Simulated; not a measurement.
**LuTe in the rocksalt structure**

Method: PBE with spin–orbit coupling; two-component spinors; PAW, 420 eV, Γ-centred 10×10×10 mesh, 0.05 eV Gaussian smearing. The datasets are the program's generated set soft_2.

```
Lu Te
1.0
     0.00000    3.02123    3.02123
     3.02123    0.00000    3.02123
     3.02123    3.02123    0.00000
Lu Te
1 1
Direct
  0.50000 0.50000 0.50000
  0.00000 0.00000 0.00000
```

The start was a prototype's sites filled with these elements; the Crystallography Open Database holds the compound in this structure.

The run above is the reference. The same cell was run again with other input settings; several of them aren't fit for production, so the rows show the settings' effect and aren't properties of the material.

| keys changed | outcome | ΔE (meV/atom) | P (GPa) | gap on the mesh (eV) | cell moment (μB) | largest force component (eV/Å) | SCF iterations | rough core-seconds | new warnings |
| --- | --- | --- | --- | --- | --- | --- | --- | --- | --- |
| none (reference) | converged | 0.0 | 0.0 | metal | 0.00 (no moment typed) | 0.000 | – | – | – |
| scf.occupations.width: 0.05 → null; scf.occupations.method: "gaussian" → "tetrahedron_uncorrected"; basis.ecutrho_ratio: 4 → 9 | converged | 25.0 | 0.2 | metal | 0.00 (no moment typed) | 0.000 | 10 | 22 | band table not solved further |
| hamiltonian.xc: "pbe" → "rpbe" | converged | – | 1.9 | metal | 0.00 (no moment typed) | 0.000 | 10 | 22 | – |
| hamiltonian.dispersion: "d3bj"; scf.initial_density.chi_scale: 0.1 | converged | – | -2.7 | metal | 0.00 (no moment typed) | 0.000 | 10 | 21 | – |
| hamiltonian.xc: "pbe" → "revpbe" | converged | – | 1.4 | metal | 0.00 (no moment typed) | 0.000 | 10 | 22 | – |
| basis.xc_grid: 1 | converged | 0.0 | 0.0 | metal | 0.00 (no moment typed) | 0.000 | 10 | 30 | – |
| basis.ecutrho_ratio: 4 → 6; scf.convergence.dr2_threshold: 1e-09 | converged | 0.0 | 0.0 | metal | 0.00 (no moment typed) | 0.000 | 11 | 23 | stress scf threshold loose |

These changes also left energy (to 0.1 meV/atom), pressure, gap, moment and forces as in the reference: basis.xc_grid: 2.

ΔE is the energy with the smearing extrapolated to zero. It is left out where the change alters the Hamiltonian or the spin treatment. The varied runs start from atomic densities (corrected by the program's trained start where that serves), with the default search for lower states unless a row changes it.

(1) What happens with these changes: kpoints.mp_grid.grid: [10, 10, 10] → [3, 3, 3]; scf.occupations.method: "gaussian" → "fermi_dirac"; scf.occupations.width: 0.05 → 0.2?

(2) What happens with these changes: scf.convergence.dr2_threshold: 1e-08; scf.occupations.method: "gaussian" → "methfessel_paxton"; scf.occupations.width: 0.05 → 0.1; scf.mixing.preconditioner: "kerker"?

Answers:

(1) outcome converged, ΔE (meV/atom) 12.0, P (GPa) 0.9, gap on the mesh (eV) metal, cell moment (μB) 0.00 (no moment typed), largest force component (eV/Å) 0.000, SCF iterations 10, rough core-seconds 5.

(2) outcome converged, ΔE (meV/atom) -0.2, P (GPa) 0.0, gap on the mesh (eV) metal, cell moment (μB) 0.00 (no moment typed), largest force component (eV/Å) 0.000, SCF iterations 11, rough core-seconds 22, new warnings stress scf threshold loose.

The pair part of a dispersion correction pulls inward (a three-body part mostly pushes out), and in metals and ionic crystals with large ions it often overbinds. The relaxed cell is 4 % larger in volume than the cell of this structure in the Crystallography Open Database (26.48 Å³/atom, 1964).

Hardware for the timed runs behind this: 4 threads of Arm Neoverse V2. The hosts were shared with other jobs. The program was a development build.
